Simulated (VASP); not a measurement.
A run of VASP 6.6.1:

The input INCAR:

```
PREC = Normal
ENCUT = 520
EDIFF = 1E-4
ISMEAR = 0
SIGMA = 0.15
LREAL = F
LASPH = T
NELM = 60
ALGO = Fast
ISIF = 3
LWAVE = F
LCHARG = F
GGA = PE
IBRION = 2
NSW = 24
EDIFFG = -0.08
```

The input KPOINTS:

```
Automatic mesh
0
Gamma
  4 4 2
```

Contents of POSCAR:

```
Ba2ZrO4
1.0
    4.4905791500      0.0000000000      0.0000000000
   -2.2452895800      3.8889556300      0.0000000000
    0.0000000000      0.0000000000      8.2007166600
Ba Zr O
2 1 4
Direct
    0.3333333300      0.6666666700      0.3109037000
    0.6666666700      0.3333333300      0.6890963000
    0.0000000000      0.0000000000      0.0000000000
    0.5000000000      0.0000000000      0.0000000000
    0.0000000000      0.5000000000      0.0000000000
    0.5000000000      0.5000000000      0.0000000000
    0.0000000000      0.0000000000      0.5000000000
```

Potentials or basis: VASP PAW PBE potentials, release 64 (Ba_sv, Zr_sv, O).

The run is started by

```bash
$ cat potpaw_PBE.64/Ba_sv/POTCAR potpaw_PBE.64/Zr_sv/POTCAR potpaw_PBE.64/O/POTCAR > POTCAR
$ mpirun -np 1 vasp_std > vasp.out
```

Hardware: 1 thread of Intel(R) Xeon(R) 6975P-C (Granite Rapids) (shared host).

Problem. Estimate the wall time of this run.

Solution. Run time: 55 s on 1 thread of Intel(R) Xeon(R) 6975P-C (Granite Rapids), on a shared host, peak memory 0.22 GiB. Counts: scf iterations 53, k points 8, ion steps 6.
